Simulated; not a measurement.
**Polymorphs of TiMo₄**

These are results of DFT PBE, scalar-relativistic, plane waves, PAW, not measurements. Settings: cutoff 420 eV, Γ-centred meshes spaced at most about 0.3 Å⁻¹, and about 0.25 Å⁻¹ or finer for metals (2π included), Gaussian smearing. No spin polarisation.

Energies over the elements count from the elements' standard structures at the same level, with no fitted energy shifts.

These are static total energies at zero pressure. The comparison covers the computed candidates alone. The k mesh leaves some 4 meV/atom of noise in the energy of each metallic cell.

Invented guesses were relaxed alike, and ends that match in structure were merged. ΔE counts from the first row. Coordination counts all near atoms (those within 1.25 times the shortest distance at each site; a plus sign parts nearer from farther groups). The ends were matched against large subsets of the Crystallography Open Database and the Materials Project, so a missing match doesn't prove that a structure is unreported.

```csv
#,reached from,type and space group,atoms,Å³/atom,coordination,ΔE (meV/atom),gap on mesh (eV),in databases
1,a cell proposed by chemical analogy,R-3m (No. 166),5,15.8,"Ti 8+6, Mo 8+6",0,0.00,no match
2,a cell proposed by chemical analogy,I4/m (No. 87),5,15.8,"Ti 8+6, Mo 8+6",14,0.00,no match
3,a cell proposed by chemical analogy,I4/mmm (No. 139),5,15.8,"Ti 8+6, Mo 8+6",21,0.00,no match
4,a cell proposed by chemical analogy,C2/m (No. 12),5,15.8,"Ti 8+6, Mo 8+6",39,0.00,no match
5,a cell proposed by chemical analogy,Fmmm (No. 69),5,15.9,"Ti 8+6, Mo 8+6",89,0.00,no match
```

The lowest: Space group R-3m (No. 166), trigonal, a = 4.458 Å, c = 13.736 Å. Ti has 8 Mo at 2.74–2.80 Å and 6 Mo at 3.13 Å; Mo on its first site has 7 Mo at 2.71–2.77 Å, 1 Ti at 2.80 Å, 3 Ti at 3.13 Å and 3 Mo at 3.18 Å; Mo on its second site has 5 Mo at 2.70–2.72 Å, 3 Ti at 2.74 Å and 6 Mo at 3.18–3.19 Å. Its energy over the elements is −0.14 eV/atom. A negative formation energy is needed for stability but isn't enough: competing phases decide. An observed structure of this formula, if there is one, may be missing.

```
Ti Mo
1.0
     2.22896    1.28689    4.57867
    -2.22896    1.28689    4.57867
     0.00000   -2.57378    4.57867
Ti Mo
1 4
Cartesian
  0.0000 0.0000 0.0000
  0.0000 0.0000 2.7996
  0.0000 0.0000 8.2183
  0.0000 0.0000 10.9364
  0.0000 0.0000 5.5177
```

The second: Space group I4/m (No. 87), tetragonal, a = 7.070 Å, c = 3.154 Å. Ti has 8 Mo at 2.76 Å, 4 Mo at 3.14 Å and 2 Ti at 3.15 Å; Mo has 6 Mo at 2.72 Å, 2 Ti at 2.76 Å, 1 Ti at 3.14 Å and 5 Mo at 3.14–3.20 Å. Counting all near atoms, the first and the second both have Ti 8+6, Mo 8+6. Cells relaxed within their symmetry can be saddle points. Some candidate types were left out of the draw beforehand, so a known form may be missing.
